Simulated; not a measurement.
ZnO built on the zincblende prototype at its r2SCAN geometry. One r2SCAN run serves as the base. The settings are then varied one at a time, some on purpose to values that make no sense. Doubtful ones may also carry a cap on iterations. All numbers are computed, and spin polarisation is off unless an edit sets a moment.

Base input:
```yaml
crystal:
  lattice:
    - [0.0, 2.2763938208, 2.2763938208]
    - [2.2763938208, 0.0, 2.2763938208]
    - [2.2763938208, 2.2763938208, 0.0]
  atoms:
    - { symbol: Zn, position: [0.0, 0.0, 0.0] }
    - { symbol: O, position: [0.25, 0.25, 0.25] }
kpoints:
  mp_grid: { grid: [6, 6, 6] }
hamiltonian:
  xc: r2scan
scf:
  occupations: { method: fixed }
  n_extra_bands: 4
output:
  forces: true
  stress: true
  eigenvalues: true
```

Base results:
```
Basis set: ecut = 500 eV, 609 PW (Γ)
Symmetry: 24 space group operations
Space group: F-43m (ITA 216)
k-points: 16 of 216 (time reversal used)
SCF converged after 8 iterations
Free energy (F): -3894.907182 eV
Fermi energy:    6.984528 eV
--- Stress (GPa, compression-positive) ---
       -0.009412       0.000000       0.000000
        0.000000      -0.009412       0.000000
        0.000000       0.000000      -0.009412
  P = ⅓ Tr σ = -0.0094 GPa (-0.094 kbar)
```
The gap over this mesh is 1.127 eV.

Run as `dft run input.yaml --threads 4 --pin off --max-ram 3686MiB --backend cpu --events-out ev --progress --plain --runs-dir out`.

Q: Predict the outcome of this edit.
```yaml
basis:
  ecutwfc: 500
```

A: This is the cutoff that the base took by default, so nothing changes.

Q: The input is altered as follows. How does the run end?
```yaml
hamiltonian:
  xc: pw91
```

A: The input is refused before any iteration.
```
Error: YAML parse error: line 12 column 7: hamiltonian.xc: unknown variant `pw91`, expected one of […]
```

One of the further runs printed
```
SCF converged after 8 iterations
Free energy (F): -3894.910948 eV
Fermi energy:    6.983684 eV
--- Stress (GPa, compression-positive) ---
       -0.022571       0.000000       0.000000
        0.000000      -0.022571       0.000000
        0.000000       0.000000      -0.022571
  P = ⅓ Tr σ = -0.0226 GPa (-0.226 kbar)
--- Band table (eV; the first three rows and the last of 16) ---
  k-point 0: bands = […, 1.0751, 2.4627, 2.4627, 6.9837, 6.9837, 6.9837, 8.1109, 21.3592, 21.3592, 21.3592]
  k-point 1: bands = […, 1.1575, 2.4543, 2.4543, 5.5898, 6.7833, 6.7833, 9.6884, 19.3733, 21.5301, 21.5301]
  k-point 2: bands = […, 1.2977, 2.4926, 2.4926, 3.8148, 6.3703, 6.3703, 11.8270, 16.8179, 21.2575, 21.2575]
  k-point 15: bands = […, 1.9246, 2.5117, 2.7954, 3.3473, 4.1395, 4.7991, 14.0898, 16.8036, 18.7726, 19.9216]
```

Q: Which setting had been changed?
A. basis.ecutwfc: 600
B. scf.mixing.preconditioner: resta
C. scf.mixing.preconditioner: none
D. scf.occupations: cold 0.001

A: A. 749 plane waves in place of 609. The free energy moves by -1.9 meV an atom, the mean stress by -0.01 GPa and the gap on the mesh by 0.000 eV (to 1.127). The base cutoff was converged to that degree.
